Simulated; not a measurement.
Level of theory: DFT PBE, scalar-relativistic, plane waves, PAW. Settings: cutoff 420 eV, Γ-centred meshes spaced at most about 0.3 Å⁻¹, and about 0.25 Å⁻¹ or finer for metals (2π included), Gaussian smearing. No spin polarisation.

Formation energies are uncorrected and refer to the elements' standard structures at the same level (O₂ as a molecule).

These are static total energies at zero pressure. Only the structures computed here compete, so a lower one can exist. Spin–orbit coupling, which can matter for Hf, is left out.

A search for La2Hf2O gave 5 distinct relaxed structures. Coordination counts Hf or La atoms around O (for each partner element, those within 1.25 times its shortest distance or 1.15 times the sum of covalent radii, where it is the nearest in units of that sum or under 1.3). Cells relaxed within their symmetry can be saddle points.

Question: Which structure of La2Hf2O came out lowest?

Answer: The one with space group P4/mmm (No. 123), reached from: random cell. It has a = 4.542 Å, c = 5.415 Å, 22.3 Å³/atom, no gap on the mesh. La on its first site has 4 La at 3.21 Å, 8 Hf at 3.53 Å, 8 O at 4.20 Å and 4 La at 4.54 Å; around La on its second site lie 2 O at 2.71 Å, 4 La at 3.21 Å, 8 Hf at 3.53 Å and 4 La at 4.54 Å; Hf has 2 O at 2.27 Å, 4 Hf at 3.21 Å and 8 La at 3.53 Å; O is surrounded by 4 Hf at 2.27 Å and 2 La at 2.71 Å. Its energy over the elements is −0.83 eV/atom. It lies below the elements, which doesn't yet make it stable against other compounds or structures. An observed structure of this formula, if there is one, may be missing.

```cif
data_structure
_symmetry_space_group_name_H-M 'P4/mmm'
_symmetry_Int_Tables_number 123
_cell_length_a 4.5420
_cell_length_b 4.5420
_cell_length_c 5.4150
_cell_angle_alpha 90.000
_cell_angle_beta 90.000
_cell_angle_gamma 90.000
_cell_volume 111.71
loop_
_atom_site_label
_atom_site_type_symbol
_atom_site_symmetry_multiplicity
_atom_site_Wyckoff_symbol
_atom_site_fract_x
_atom_site_fract_y
_atom_site_fract_z
_atom_site_occupancy
La1 La 1 a 0.00000 0.00000 0.00000 1
La2 La 1 c 0.50000 0.50000 0.00000 1
Hf1 Hf 2 e 0.00000 0.50000 0.50000 1
O1 O 1 d 0.50000 0.50000 0.50000 1
```

Question: How much higher is the P-3m1 structure with 24.0 Å³/atom and coordination O 6 (reached from: Ho2SeO2 type (P-3m1))?

Answer: 7 meV/atom. It has no gap on its mesh.

Question: How much higher is the I4/mmm structure with 28.2 Å³/atom and coordination O 4 (reached from: random cell)?

Answer: 0.81 eV/atom. It has no gap on its mesh.

Some candidate types were left out of the draw beforehand, so a known form may be missing.
